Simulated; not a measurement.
AlB2-type RaGe2

Level of theory: DFT, PBE, scalar-relativistic, no spin polarisation; plane waves to 600 eV with PAW datasets, 8×8×8 k-mesh, Gaussian smearing of 0.05 eV. The datasets are the program's generated set soft_2.

```cif
data_structure
_symmetry_space_group_name_H-M 'P 1'
_symmetry_Int_Tables_number 1
_cell_length_a 4.5973
_cell_length_b 4.5973
_cell_length_c 5.0665
_cell_angle_alpha 90.000
_cell_angle_beta 90.000
_cell_angle_gamma 120.000
_cell_volume 92.73
loop_
_atom_site_label
_atom_site_type_symbol
_atom_site_fract_x
_atom_site_fract_y
_atom_site_fract_z
_atom_site_occupancy
Ra1 Ra 0.00000 0.00000 0.00000 1
Ge1 Ge 0.33333 0.66667 0.50000 1
Ge2 Ge 0.66667 0.33333 0.50000 1
```

This is a trial structure made by placing the elements on a prototype's sites, so it needn't be the stable form.

The geometry was relaxed with PBE and stays fixed; the gap of the first row includes a band path, the others are on their meshes. A negative pressure means that the level wants a smaller cell.

```tsv
level	k-mesh	gap (eV)	P (GPa)	rough cost (core-min)
PBE	8×8×8	metal	0.0	–
```

(1) One more run on this cell gave a gap of zero (metallic), a pressure of -2.2 GPa. Which level was it?
A. r²SCAN (8×8×8)
B. PBE with spin–orbit coupling (8×8×8)
C. LDA (8×8×8)
D. PBEsol (8×8×8)

(2) One more run on this cell gave a gap of zero (metallic), a pressure of -0.1 GPa. Which level was it?
A. PBEsol (8×8×8)
B. LDA (8×8×8)
C. r²SCAN (8×8×8)
D. PBE with spin–orbit coupling (8×8×8)

Answers:

(1) D.

(2) D.

The levels offered and not asked for:
```csv
level,k-mesh,gap (eV),P (GPa),rough cost (core-min)
LDA,8×8×8,metal,-3.4,0.14
r²SCAN,8×8×8,metal,-0.7,0.24
```

**Reading the ladder.**

To first order a pressure P at this geometry moves the equilibrium volume by ΔV/V ≈ P/B0, with B0 = 36 GPa from PBE's equation of state: PBE with spin–orbit coupling −0.13/36.4 = −0.4 %, about 30.8 Å³/atom; r²SCAN −0.71/36.4 = −1.9 %, about 30.3 Å³/atom; PBEsol −2.17/36.4 = −6.0 %, about 29.1 Å³/atom; LDA −3.37/36.4 = −9.2 %, about 28.1 Å³/atom (from 30.91). These are estimates, not relaxations, and those over 6 % overshoot where the cell shrinks, since it stiffens.

The pressures rise from LDA over PBEsol to PBE. The gradient terms favour an uneven density and so weaken the binding; PBEsol's are smaller than PBE's, and LDA has none.

Pressures are a third of the stress tensor's trace; costs are rough, on shared cores (Intel(R) Xeon(R) 6975P-C (Granite Rapids)).
